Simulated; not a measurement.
## Ho$_{2}$Te$_{3}$ (P-3m1)

Computed with DFT PBE, scalar-relativistic, plane waves, PAW, and for the lanthanide a 4f-in-core norm-conserving potential.

Cutoff 690 eV; k points 6×6×4 on the computed 5-atom cell (Γ-centred); Gaussian smearing, width 0.02 eV; no spin polarisation.

The structure is relaxed at this level of theory with its symmetry kept, and needn't be the ground state of this composition.

```cif
data_structure
_symmetry_space_group_name_H-M 'P 1'
_symmetry_Int_Tables_number 1
_cell_length_a 4.3657
_cell_length_b 4.3657
_cell_length_c 11.3684
_cell_angle_alpha 90.000
_cell_angle_beta 90.000
_cell_angle_gamma 120.000
_cell_volume 187.64
loop_
_atom_site_label
_atom_site_type_symbol
_atom_site_fract_x
_atom_site_fract_y
_atom_site_fract_z
_atom_site_occupancy
Ho1 Ho 0.33333 0.66667 0.82404 1
Ho2 Ho 0.66667 0.33333 0.17596 1
Te1 Te 0.00000 0.00000 0.00000 1
Te2 Te 0.33333 0.66667 0.31403 1
Te3 Te 0.66667 0.33333 0.68597 1
```

Q: Kohn–Sham band gap?

A: 1.11 eV.

Spin-orbit coupling is left out, which matters for the bands of heavy elements. The cell holds layers, chains or molecules and no dispersion correction was added, so their binding is poorly described.

The cell was found from a structure generator's guess, not taken from experiment. Kohn–Sham gaps at this level usually fall short of measured ones.

The lanthanide is trivalent by construction, without f bands, f moments or other valences.

Wall time of the runs with 5 atoms in the input, where recorded: PBE single point, 91 s; PBE cell relaxation, 3.1 min. They ran on one thread of Intel Xeon at 2.7 GHz. Launch command: `dft run input.yaml --threads 1 --pin off --max-ram 2560MiB --backend cpu --events-out ev --progress --plain --runs-dir out`. Each time covers all that its run computed. The hosts were shared with other jobs. The program was a development build.
